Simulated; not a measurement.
The elements of this relaxed trial crystal are hidden behind letters.

```
lattice vectors (Å)
   4.1941    0.0000    0.0000
  -2.0970    3.6322    0.0000
   0.0000    0.0000   16.3688
fractional positions
X 0.0000 0.0000 0.0007
Z 0.3333 0.6667 0.7641
Z 0.6667 0.3333 0.2411
Q 0.3333 0.6667 0.0947
Q 0.6667 0.3333 0.9008
Q 0.0000 0.0000 0.6456
Q 0.0000 0.0000 0.3590
Q 0.3333 0.6667 0.4940
```

Theory: DFT PBE, scalar-relativistic, plane waves, PAW. Plane waves to 420 eV, a 12×12×2 mesh through Γ for the 8-atom cell and 0.10 eV Gaussian smearing; no spin polarisation.

- Space group: P3m1 (No. 156)
- Conventional cell: a = 4.194 Å, c = 16.369 Å
- Volume per atom: 31.17 Å³
- Density: 7.22 g/cm³
- Energy over the elements: +0.04 eV/atom
- Gap on the 12×12×2 mesh of the 8-atom cell: 0 eV (a metal)

Energies are uncorrected and count from the elements' standard states at the same level.

Question: X is a p-block element of period 3, Z is a p-block element of period 6 and Q is a p-block element of period 5. Which elements are they?

Answer: X = Si, Z = Bi, Q = Te, so the formula is SiBi2Te5. Density times volume gives a mean mass of 7.22 × 31.17/1.6605 = 135.5 u per atom, and this set has 135.5 u. Si is surrounded by 6 Te at 2.87–2.92 Å; Bi on its first site is surrounded by 3 Te at 3.10 Å and 3 Te at 3.30 Å; around Te on its first site lie 3 Si at 2.87 Å and 3 Bi at 3.41 Å; 5 more sites not described. Other sets within the hints have nearly the same mass, so mass alone doesn't settle it; this one was computed.

Spin–orbit coupling, which can matter for Bi and Te, is left out. Symmetry constrained the relaxation, so the result can be a saddle point. Another cell of the same search, in P-3m1, lies 90 meV/atom lower, so this cell isn't the stable form at this level.

Timing: 3 of the runs behind this (PBE cell relaxation; inputs of 8 atoms) needed 36 s to 4 min of wall time each, on one thread of Intel Xeon Platinum 8375C (Ice Lake). Launch command: `dft run input.yaml --threads 1 --pin off --max-ram 2560MiB --backend cpu --events-out ev --progress --plain --runs-dir out`. The hosts were shared with other jobs. The program was a development build.
